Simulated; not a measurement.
# TaN (rocksalt type): how the settings move a single-point run

How sensitive is a single-point run of TaN (rocksalt type) to its settings? A reference run comes first, then one run with altered input.

Method: reference: DFT, r2SCAN, all-electron LAPW, scalar-relativistic.

1 further run of the same task is left out (it didn't finish).

**1. Starting point**

Symmetry: Fm-3m, No. 225, cubic system. Conventional cell: a = 3.489 Å, b = 3.489 Å, c = 3.489 Å, α = 90.00°, β = 90.00°, γ = 90.00°. Ta (site symmetry m-3m) has 6 N at 1.74 Å as nearest neighbours. Around N (site symmetry m-3m) lie 6 Ta at 1.74 Å.

Coordinates:

```cif
data_structure
_symmetry_space_group_name_H-M 'Fm-3m'
_symmetry_Int_Tables_number 225
_cell_length_a 3.4891
_cell_length_b 3.4891
_cell_length_c 3.4891
_cell_angle_alpha 90.000
_cell_angle_beta 90.000
_cell_angle_gamma 90.000
_cell_volume 42.48
loop_
_atom_site_label
_atom_site_type_symbol
_atom_site_symmetry_multiplicity
_atom_site_Wyckoff_symbol
_atom_site_fract_x
_atom_site_fract_y
_atom_site_fract_z
_atom_site_occupancy
Ta1 Ta 4 a 0.00000 0.00000 0.00000 1
N1 N 4 b 0.50000 0.00000 0.00000 1
```

**2. Reference**

Input file input.yaml:

```yaml
crystal:
  lattice:
    - [0.0, 1.7445732068, 1.7445732068]
    - [1.7445732068, 0.0, 1.7445732068]
    - [1.7445732068, 1.7445732068, 0.0]
  atoms:
    - { symbol: Ta, position: [0.0, 0.0, 0.0] }
    - { symbol: "N", position: [0.5, 0.5, 0.5] }
kpoints:
  mp_grid: { grid: [15, 15, 15] }
  band_path:
    path:
      - [0.0, 0.0, 0.0]
      - [0.5, 0.0, 0.5]
      - [0.625, 0.25, 0.625]
      - [0.375, 0.375, 0.75]
      - [0.0, 0.0, 0.0]
      - [0.5, 0.5, 0.5]
      - [0.5, 0.25, 0.75]
      - [0.5, 0.0, 0.5]
    npoints: 8
scf:
  occupations: { method: fermi_dirac, width: 0.05 }
hamiltonian:
  xc: r2scan
  pseudopotentials: { kind: all_electron, lapw: { basis_error: 0.001 } }
output:
  forces: true
  stress: true
  eigenvalues: true
  populations: true
  dos: { projected: true, de: 0.2, e_range: [-14, 8] }
```

Started as:

```sh
$ dft run input.yaml --threads 1 --pin off --max-ram 2048MiB --backend cpu --events-out ev --progress --plain --runs-dir out
```

From the output:

```text
[...]
Basis set: ecut = 600.7144211634762 eV, 339 PW (Γ), exchange–correlation at level 3
[...]
k-points: 120 of 3375
[...]
SCF iter   1: F=—  HF=-426092.051133 eV  |F-HF|=—  |Δ(HF+E_count)|=         —  Δρ=2.82e-1  dr2=6.31e0  dr2_τ=1.19e1  ethr=1.21e-2  ⟨swp⟩=2.0  Hψ=25213  notcnv=0
preconditioner: auto → none  [metal: Δε(μ)=0.029 eV  Ē_g=32.171 eV  σ=0.050 eV  W_gap=0.14  n_scr=8 (ndim 8)  ℏωp=62.4 eV  f_vac=0.000  D(μ)=0.45/eV (n_scr^D=0)  sad-step TF]
SCF iter   2: F=—  HF=-426089.618282 eV  |F-HF|=—  |Δ(HF+E_count)|=    2.43e0  Δρ=1.08e-1  dr2=1.02e0  dr2_τ=1.40e1  ethr=1.21e-2  ⟨swp⟩=2.9  Hψ=11578  notcnv=0
[...]
SCF iter   7: F=—  HF=-426089.552368 eV  |F-HF|=—  |Δ(HF+E_count)|=   1.74e-5  Δρ=6.36e-5  dr2=2.49e-7  dr2_τ=1.63e-6  ethr=2.06e-8  ⟨swp⟩=3.0  Hψ=11932  notcnv=0
SCF iter   8: F=-426089.552365 eV  HF=-426089.552365 eV  |F-HF|=1.16e-10  |Δ(HF+E_count)|=   2.66e-6  Δρ=5.29e-6  dr2=1.27e-9  dr2_τ=2.90e-8  ethr=4.78e-10  ⟨swp⟩=3.0  Hψ=11497  notcnv=0
[...]
SCF converged after 8 iterations
Free energy (F): -426089.552365 eV
[...]
E sigma→0 (E₀):  -426089.551166 eV
[...]
Fermi energy:    53.595694 eV
[...]
  P = ⅓ Tr σ = 1040.0095 GPa (10400.095 kbar)
[...]
```

It took 86 s on 1 thread of Arm Neoverse N1, shared host; peak memory 0.65 GiB.

**3. Changing settings: hubbard.sites [{species: Ta, l: d, u_eff: 5.0}], hubbard.double_counting amf, accuracy low**

input.yaml, as its differences from that of step 2:

```diff
@@ -26,2 +26,3 @@
   pseudopotentials: { kind: all_electron, lapw: { basis_error: 0.001 } }
+  hubbard: { sites: [{ species: Ta, l: d, u_eff: 5.0 }], double_counting: amf }
 output:
@@ -31,2 +32,2 @@
   populations: true
-  dos: { projected: true, de: 0.2, e_range: [-14, 8] }
+accuracy: low
```

Started as:

```sh
$ dft run input.yaml --threads 1 --pin off --max-ram 2048MiB --backend cpu --events-out ev --progress --plain --runs-dir out
```

Output, shortened:

```text
Ta: projections on atomic orbitals take those of the free atom 1s2 2s2 2p6 3s2 3p6 3d10 4s2 4p6 4d10 4f14 5s2 5p6 5d3 6s2, of charge +0.00 (hamiltonian.pseudopotentials.projection_atoms)
N: projections on atomic orbitals take those of the free atom 1s2 2s2 2p3, of charge +0.00 (hamiltonian.pseudopotentials.projection_atoms)
LAPW: plane waves up to 12.557 Å⁻¹, error target 1.0e-3 eV per atom; small_component_spin mean_spin; N in spheres of 0.708 Å, 7 of its electrons in bands, Dirac shells []; Ta in spheres of 1.036 Å, 45 of its electrons in bands, Dirac shells []
[...]
Pseudopotentials: kind: all_electron
Pseudopotential: Ta, LAPW, valence charge 45, Koelling and Harmon's equation, gaussian nucleus
Pseudopotential: N, LAPW, valence charge 7, Koelling and Harmon's equation, gaussian nucleus
Functional definition: r2SCAN
[...]
Crystal: 2 atoms, lattice volume = 10.619 Å³
Basis set: ecut = 600.7144211634762 eV, 339 PW (Γ), exchange–correlation at level 3
Bands: 32, of which v1, the nominal top of the filled ones, is band 26 counted from 1 (25 counted from 0)
Symmetry: 48 space group operations
Space group: Fm-3m (ITA 225), of the structure as read, at distance tolerance 2.2e-5 Å
k-points: 120 of 3375
[...]
SCF iter   1: F=—  HF=-426092.051126 eV  |F-HF|=—  |Δ(HF+E_count)|=         —  Δρ=2.82e-1  dr2=6.31e0  dr2_τ=1.19e1  ethr=1.21e-2  ⟨swp⟩=2.0  Hψ=25213  notcnv=0
[...]
the basis was enlarged: its passes take 7.8 MiB over the memory plan, 1 of 1 planned eigensolver slots
[...]
SCF iter   8: F=-426089.593019 eV  HF=-426089.593019 eV  |F-HF|=1.40e-9  |Δ(HF+E_count)|=   5.67e-7  Δρ=6.39e-6  dr2=1.25e-9  dr2_τ=6.75e-9  ethr=2.16e-10  ⟨swp⟩=3.0  Hψ=12011  notcnv=0
[...]
NSCF: frozen V_eff on 57 k-points
SCF converged after 8 iterations
Free energy (F): -426089.593019 eV
[...]
E sigma→0 (E₀):  -426089.591818 eV
Entropy (-TS):   -0.002403 eV (-1.202 meV/atom)
Fermi energy:    53.470404 eV
[...]
DFT+U double counting: amf (around mean field; hamiltonian.hubbard.double_counting)
--- Forces (eV/Å), atoms counted from 1 ---
  atom   1  Ta    -0.00000000     0.00000000    -0.00000000
  atom   2  N      0.00000000     0.00000000     0.00000000
[...]
--- Stress (GPa, compression-positive) ---
     1040.930932       0.000000       0.000000
        0.000000    1040.930932      -0.000000
        0.000000      -0.000000    1040.930932
  P = ⅓ Tr σ = 1040.9309 GPa (10409.309 kbar)
--- Band table (eV; the first three rows and the last of 120) ---
[...]
Occupation matrices written to <dir>
--- Löwdin populations: 2 sites ---
  site symbol       q [e]
     0     Ta     72.5795
     1      N      7.3265
  spilling = 0.001175 (of n_electrons = 80.000000)
```

Wall time 1.7 min (1 thread of Arm Neoverse N1, shared host); peak memory 0.7 GiB.

Changing the Hubbard U moves the energy by -20.3 meV/atom, and the pressure goes from 1040.0 to 1040.9 GPa. The U term adds an energy of its own, so the shift says nothing about which run is better.

**4. Side by side**

| run | ending | energy change | pressure (GPa) | gap (eV) | force (eV/Å) | cycles | time |
| --- | --- | --- | --- | --- | --- | --- | --- |
| reference | converged | 0 | 1040.0 | 0.00 | 0.00 | 8 | 86 s |
| 1: hubbard.sites [{species: Ta, l: d, u_eff: 5.0}], hubbard.double_counting amf, accuracy low | converged | -20.3 meV/atom (U changed: no physical gain or loss) | 1040.9 | 0.00 | 0.00 | 8 | 1.7 min |

Times don't compare one to one where runs were asked for different outputs or read a saved state (see the inputs); cycles may leave out searches for a lower state.

Residual by cycle in the longest SCF loop of each run; runs are numbered as in the table. The quantity is the density residual dr2, in eV.

| cycle | reference | run 1 |
| --- | --- | --- |
| 1 | 6.31 | 6.31 |
| 2 | 1.02 | 1.02 |
| 3 | 0.019 | 0.0186 |
| 4 | 0.00251 | 0.00229 |
| 5 | 3.3e-4 | 2.8e-4 |
| 6 | 1.1e-5 | 8.1e-6 |
| 7 | 2.5e-7 | 1.1e-7 |
| 8 | 1.3e-9 | 1.3e-9 |

Changing the Hubbard U moves the energy by -20.3 meV/atom, and the pressure goes from 1040.0 to 1040.9 GPa. The U term adds an energy of its own, so the shift says nothing about which run is better. A changed U is a change of model: its shifts are not errors of convergence. The structure is not at rest: the sound run finds 1040 GPa, so these are no properties of the relaxed crystal. 
